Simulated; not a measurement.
Computed with DFT PBE, scalar-relativistic, plane waves, PAW. All cells share a 420 eV cutoff and Γ-centred k meshes spaced at most about 0.3 Å⁻¹ (2π included). No spin polarisation.

All energies are static (0 K, no zero-point motion).

Compare these two cells of Zr2TiO6, each relaxed at this level.

A.

```yaml
crystal:
  lattice:
    - [5.18248, -3.07779, 0.00000]
    - [5.18248, 3.07779, 0.00000]
    - [-0.02443, 0.00000, 6.66758]
  atoms:
    - { symbol: Zr, position: [0.00112, 0.50055, 0.32804] }
    - { symbol: Zr, position: [0.49945, 0.99888, 0.67196] }
    - { symbol: Ti, position: [0.49950, 0.50050, 0.00000] }
    - { symbol: O, position: [0.77242, 0.43493, 0.15618] }
    - { symbol: O, position: [0.79102, 0.78934, 0.50138] }
    - { symbol: O, position: [0.43123, 0.77048, 0.84045] }
    - { symbol: O, position: [0.56507, 0.22758, 0.84382] }
    - { symbol: O, position: [0.21066, 0.20897, 0.49862] }
    - { symbol: O, position: [0.22952, 0.56878, 0.15955] }
```

B.

```yaml
crystal:
  lattice:
    - [7.47015, -1.59540, 0.00000]
    - [7.47015, 1.59540, 0.00000]
    - [-0.18168, 0.00000, 4.89360]
  atoms:
    - { symbol: Zr, position: [0.34650, 0.34650, 0.98377] }
    - { symbol: Zr, position: [0.65350, 0.65350, 0.01623] }
    - { symbol: Ti, position: [0.00000, 0.00000, 0.50000] }
    - { symbol: O, position: [0.44128, 0.44128, 0.67925] }
    - { symbol: O, position: [0.77779, 0.77779, 0.80518] }
    - { symbol: O, position: [0.09282, 0.09282, 0.79025] }
    - { symbol: O, position: [0.90718, 0.90718, 0.20975] }
    - { symbol: O, position: [0.22221, 0.22221, 0.19482] }
    - { symbol: O, position: [0.55872, 0.55872, 0.32075] }
```

Problem. Which form is favoured at zero pressure, and by what margin per atom?

Solution. B is lower, by 61 meV/atom. A has space group C2 (No. 5), 23.6 Å³/atom and a gap of 4.12 eV on its mesh; B has space group C2/m (No. 12), 13.0 Å³/atom and a gap of 2.38 eV. Counting O atoms around Ti and Zr (those within 1.25 times the shortest such distance or 1.15 times the sum of covalent radii, 1.27 where that leaves under three), A has Zr 4, Ti 4 and B has Zr 6, Ti 6. The denser one is the lower, and pressure would at first widen the difference. Both come from invented guesses. Shaken at random and relaxed again, A came back. Shaken at random and relaxed again, B falls into a cell with space group C2 (No. 5), 14 meV/atom lower and the lowest form computed, so it is a saddle point or a shallow minimum. Checks on A: no imaginary mode at Γ (other wave vectors untested).

Kohn–Sham gaps at this level usually fall short of measured ones. Some candidate types were left out of the draw beforehand, so a known form may be missing.
